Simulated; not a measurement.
## HfIn$_{2}$Se$_{5}$ (P3m1) at 2 levels of theory

One geometry, relaxed with PBE; plane waves with PAW potentials, scalar-relativistic. No spin polarisation. Gaps are the least over mesh and band path; pressure is positive in compression.

Space group P3m1 (No. 156). a = 3.967 Å, b = 3.967 Å, c = 17.759 Å, α = 90.00°, β = 90.00°, γ = 120.00°
```json
{"atom": "Hf", "site": "1a", "symmetry": "3m.", "x": "0.0000", "y": "0.0000", "z": "0.0002"}
{"atom": "In", "site": "1c", "symmetry": "3m.", "x": "0.6667", "y": "0.3333", "z": "0.6209"}
{"atom": "In", "site": "1b", "symmetry": "3m.", "x": "0.3333", "y": "0.6667", "z": "0.3811"}
{"atom": "Se", "site": "1a", "symmetry": "3m.", "x": "0.0000", "y": "0.0000", "z": "0.6948"}
{"atom": "Se", "site": "1c", "symmetry": "3m.", "x": "0.6667", "y": "0.3333", "z": "0.4776"}
{"atom": "Se", "site": "1a", "symmetry": "3m.", "x": "0.0000", "y": "0.0000", "z": "0.3031"}
{"atom": "Se", "site": "1b", "symmetry": "3m.", "x": "0.3333", "y": "0.6667", "z": "0.0834"}
{"atom": "Se", "site": "1c", "symmetry": "3m.", "x": "0.6667", "y": "0.3333", "z": "0.9159"}
```

```
level  cutoff (eV)   k mesh  gap (eV)  pressure (GPa)
  PBE          420  12×12×2      0.74             0.0
```

**Question.** What comes out on the same cell with r2SCAN?

**Answer.**
```json
{"level": "r2SCAN", "cutoff (eV)": "500", "k mesh": "12×12×2", "gap (eV)": "1.07", "pressure (GPa)": "-1.5"}
```

Spin-orbit coupling matters for the bands of heavy elements and is left out. The cell holds layers, chains or molecules and no dispersion correction was added, so their binding is poorly described.

It was reached by relaxing an invented guess, and it needn't be the stable form of this composition.

Wall-clock times with 8 atoms in the input, where recorded: PBE cell relaxation (2 runs), 26 s to 6.2 min each; PBE single point, 4.2 min; r2SCAN single point, 7.1 min. They ran on one thread of Intel Xeon 6975P-C (Granite Rapids). Launch command: `dft run input.yaml --threads 1 --pin off --max-ram 2560MiB --backend cpu --events-out ev --progress --plain --runs-dir out`. The times give a sense of scale, and aren't a controlled comparison. The hosts were shared, so the times are rough. The program was a development build.
